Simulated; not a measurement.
Na₂Te in the antifluorite structure, relaxed with r2SCAN. Space group Fm-3m (No. 225), cubic; a = 7.278 Å in the conventional setting, 32.13 Å³ an atom. Around Te lie 8 Na at 3.15 Å; around Na lie 4 Te at 3.15 Å.

The axes x, y and z are those of this cell:
```xyz
3
Lattice="0.0000 3.6391 3.6391 3.6391 0.0000 3.6391 3.6391 3.6391 0.0000" Properties=species:S:1:pos:R:3 pbc="T T T"
Te    0.0000    0.0000    0.0000
Na    1.8195    1.8195    1.8195
Na    5.4586    5.4586    5.4586
```

Unstrained: The PBE gap is direct at Γ: 2.088 eV. r2SCAN gives a direct gap of 2.668 eV at Γ. The HSE06 gap is direct at Γ: 2.886 eV. Meshes: PBE 6×6×6, r2SCAN 6×6×6, HSE06 4×4×4. Strains are changes of length per length. After each strain the atoms were relaxed again with r2SCAN within the symmetry that the strain leaves, so tilts or polar shifts that break it weren't tested; points keep the names that they have in the unstrained zone. Spin-unpolarised throughout; all numbers are computed.

Q: Estimate what epitaxial -3.45 % in the xy plane, free normal strain +2.66 % does to the gap.

A: PBE: the gap goes from 2.088 to 2.143 eV (+0.055 eV); least and direct gap lie within 0.04 eV, so its kind isn't settled; with r2SCAN the top three valence levels at Γ, degenerate before, become 2+1 from the top over 142 meV. r2SCAN: the gap goes from 2.668 to 2.733 eV (+0.065 eV); least and direct gap lie within 0.04 eV, so its kind isn't settled. The r2SCAN energy rises by 9.8 meV an atom.

Q: Apply biaxial -1.3 % in x and y, z held. How far does the gap move, against the unstrained cell?

A: PBE: the gap goes from 2.088 to 2.149 eV (+0.061 eV); with r2SCAN the top three valence levels at Γ, degenerate before, become 2+1 from the top over 27 meV. r2SCAN: the gap goes from 2.668 to 2.735 eV (+0.067 eV). HSE06: the gap goes from 2.886 to 2.954 eV (+0.068 eV). The r2SCAN energy rises by 1.7 meV an atom.

Q: Estimate what isotropic +4.07 % on every length does to the gap.

A: PBE: the gap goes from 2.088 to 1.792 eV (-0.296 eV). r2SCAN: the gap goes from 2.668 to 2.346 eV (-0.322 eV). HSE06: the gap goes from 2.886 to 2.553 eV (-0.333 eV). The r2SCAN energy rises by 27.0 meV an atom.

Spin-orbit coupling is left out, which matters wherever the heavy atoms make up the band edges.

The meshes of the hybrids are coarse, so their gaps aren't converged to the digits shown.

The splittings at Γ are without spin-orbit coupling, which regroups them where it is of like size or larger.

Wall times with 3 atoms in the input: PBE single point (4 runs), 1.6 to 24 s each; r2SCAN single point (4 runs), 3.7 to 31 s each; HSE06 single point (3 runs), 43 to 69 s each. They ran on 2 to 4 threads of Arm Neoverse N1 (where recorded). Launch command of the longest: `dft run input.yaml --threads 2 --pin off --max-ram 2211MiB --backend cpu --events-out ev --progress --plain --runs-dir out`. The times give a sense of scale, and aren't a controlled comparison. Some hosts were shared with other jobs. The program was a development build.
